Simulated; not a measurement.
**Which starts lead to the lowest TaBi2O2 cell?**

Level of theory: DFT PBE, scalar-relativistic, plane waves, PAW. Each cell gets a short relaxation within its symmetry: 420 eV, a coarse mesh through Γ, smearing of 0.2 eV, at most 16 steps to 0.08 eV/Å and 0.8 GPa. No spin polarisation. Energies are free energies per atom, good to about 0.1 eV/atom between metallic cells, end volumes are rough, and groups of ends are read at 0.1 Å.

The candidates are structure types from databases with the species swapped, cells proposed by chemical analogy and random cells on Wyckoff sites, with guessed sizes.

| # | made from | sites | V start (Å³/atom) |
| --- | --- | --- | --- |
| 1 | Nb2CS2 cell (R-3m) | Ta 3a; Bi 6c; O 6c | 17.7 |
| 2 | random sites (Cmmm) | Ta 2a; Bi 4l; O 4f | 23.7 |
| 3 | random sites (P6/mmm) | Ta 1b; Bi 2c; O 2e | 21.4 |
| 4 | SrCd2Sb2 cell (P-3m1) | Ta 1a; Bi 2d; O 2d | 21.0 |
| 5 | proposed by analogy (P-3m1) | Ta 1a; Bi 2d; O 2d | 18.5 |
| 6 | random sites (P4mm) | Ta 1b; Bi 2c; O 1b, 1a | 23.3 |
| 7 | Bi2TeO2 cell (P1) | Ta 1a; Bi 1a, 1a; O 1a, 1a | 17.7 |
| 8 | CoH2O2 cell (C2) | Ta 2a; Bi 4c; O 4c | 18.8 |
| 9 | random sites (P6mm) | Ta 1a; Bi 2b; O 2b | 21.6 |
| 10 | random sites (C2/m) | Ta 2c; Bi 4h; O 4f | 18.6 |
| 11 | Sr2CdPt2 cell (Immm) | Ta 2a; Bi 4h; O 4j | 20.7 |
| 12 | random sites (P6/mmm) | Ta 1a; Bi 2e; O 2c | 21.9 |
| 13 | La2GeI2 cell (P-3m1) | Ta 1b; Bi 2d; O 2d | 21.0 |
| 14 | proposed by analogy (P-3m1) | Ta 1a; Bi 2d; O 2d | 18.6 |
| 15 | random sites (P4/mbm) | Ta 2c; Bi 2d, 2b; O 4h | 21.9 |
| 16 | random sites (C2/m) | Ta 2d; Bi 4g; O 2a, 2c | 23.3 |
| 17 | random sites (Pmmm) | Ta 1f; Bi 2q; O 2o | 22.7 |
| 18 | random sites (P4/nmm) | Ta 2a; Bi 4f; O 2b, 2c | 19.2 |
| 19 | ZnC2N2 cell (P-43m) | Ta 1a, 1b; Bi 4e; O 4e | 25.9 |
| 20 | random sites (P3m1) | Ta 1a; Bi 1b, 1b; O 1a, 1c | 20.5 |
| 21 | random sites (Cmmm) | Ta 2b; Bi 4i; O 4l | 20.3 |
| 22 | TmGe2Rh2 cell (I4/mmm) | Ta 2a; Bi 4d; O 4e | 18.1 |
| 23 | random sites (R-3m) | Ta 3b; Bi 6c; O 6c | 22.5 |
| 24 | random sites (I4/mmm) | Ta 4e; Bi 2a, 4c, 2b; O 8f | 18.7 |
| 25 | random sites (P4/mmm) | Ta 1a; Bi 2h; O 1b, 1c | 18.8 |
| 26 | proposed by analogy (I4/mmm) | Ta 2a; Bi 4e; O 4c | 18.6 |
| 27 | Eu2ZnSb2 cell (P-6m2) | Ta 1b; Bi 1a, 1d; O 2i | 22.0 |
| 28 | random sites (P4/mmm) | Ta 1b; Bi 2h; O 2f | 21.9 |
| 29 | LaNi2As2 cell (I4/mmm) | Ta 2a; Bi 4e; O 4d | 16.6 |
| 30 | random sites (P4_2/mnm) | Ta 2b; Bi 4e; O 4g | 23.7 |
| 31 | proposed by analogy (I4/mmm) | Ta 2a; Bi 4e; O 4d | 18.6 |
| 32 | random sites (P6/mmm) | Ta 1a; Bi 2e; O 2d | 21.6 |

Problem. Which candidates end lowest after the short relaxation, and how do the others rank?

Solution. The lowest end, though stopped early, has space group R-3m (No. 166) and 19.3 Å³/atom; only candidate 23 reaches it. The lowest start before relaxing, candidate 5, ends close behind. 4 other ends lie within 0.1 eV/atom of it, so the top isn't resolved yet.

| # | E start (eV/atom) | E end (eV/atom) | end group | V end (Å³/atom) | finished | same end as |
| --- | --- | --- | --- | --- | --- | --- |
| 23 | 2.15 | 0.00 | R-3m | 19.3 | stopped early | - |
| 1 | 0.71 | 0.00 | R-3m | 20.7 | yes | - |
| 8 | 13.13 | 0.01 | C2 | 20.3 | stopped early | - |
| 5 | 0.12 | 0.01 | P-3m1 | 21.4 | yes | - |
| 13 | 0.99 | 0.02 | P-3m1 | 20.7 | yes | 5 |
| 26 | 0.21 | 0.06 | I4/mmm | 19.6 | yes | - |
| 12 | 1.46 | 0.23 | P6/mmm | 21.8 | yes | - |
| 24 | 0.80 | 0.26 | P4/mmm | 20.9 | yes | - |
| 16 | 2.30 | 0.47 | C2/m | 19.7 | stopped early | - |
| 20 | 3.19 | 0.67 | P3m1 | 21.8 | stopped early | - |
| 11 | 2.50 | 0.69 | Immm | 17.6 | stopped early | - |
| 30 | 0.78 | 0.70 | P4_2/mnm | 22.7 | yes | - |
| 22 | 2.17 | 0.75 | I4/mmm | 21.1 | stopped early | - |
| 6 | 1.16 | 0.86 | P4mm | 28.6 | yes | - |
| 25 | 3.78 | 0.87 | P4/mmm | 17.0 | stopped early | - |
| 15 | 2.26 | 0.89 | P4/mmm | 23.2 | yes | - |
| 19 | 14.49 | 0.95 | P-43m | 47.1 | yes | - |
| 17 | 7.11 | 0.95 | Pmmm | 29.0 | yes | - |
| 21 | 9.67 | 1.06 | Cmmm | 29.1 | stopped early | - |
| 3 | 4.33 | 1.29 | P6/mmm | 29.1 | yes | - |
| 14 | 1.50 | 1.39 | P-3m1 | 18.5 | yes | - |
| 4 | 1.61 | 1.39 | P-3m1 | 18.6 | yes | 14 |
| 31 | 1.49 | 1.41 | I4/mmm | 18.0 | yes | - |
| 29 | 1.80 | 1.41 | I4/mmm | 17.9 | yes | 31 |
| 7 | 1.59 | 1.41 | I4/mmm | 18.1 | yes | 31 |
| 2 | 2.25 | 1.51 | Cmmm | 17.9 | stopped early | - |
| 18 | 4.72 | 1.55 | P4/nmm | 21.9 | yes | - |
| 28 | 2.57 | 1.60 | P4/mmm | 18.4 | yes | - |
| 10 | 4.86 | 1.70 | C2/m | 18.6 | stopped early | - |
| 9 | 1.98 | 1.70 | P6mm | 20.7 | yes | - |
| 27 | 2.37 | 1.76 | P-6m2 | 20.7 | yes | - |
| 32 | 7.56 | 2.15 | P6/mmm | 20.1 | yes | - |

Energies count from the lowest end; groups are read at 0.1 Å. Cells stopped early, at the step cap or the time limit, are upper bounds. Ends are matched loosely, so a merged end can be a slightly distorted copy, and ends listed apart can be strained forms of one structure.

Weakly bound directions are ill-defined at this level, which has no dispersion term (R-3m, P-3m1), and this can change margins and order among such cells. These runs have no spin–orbit coupling, which can matter for Bi and Ta. A magnetic state wasn't ruled out in cells without spin, among them R-3m, P6/mmm. The runs shown took about 55 CPU minutes on Intel(R) Xeon(R) Processor @ 2.50GHz (Skylake/Cascade Lake), a shared host. Some candidate types were left out of the draw beforehand, so a known form may be missing.
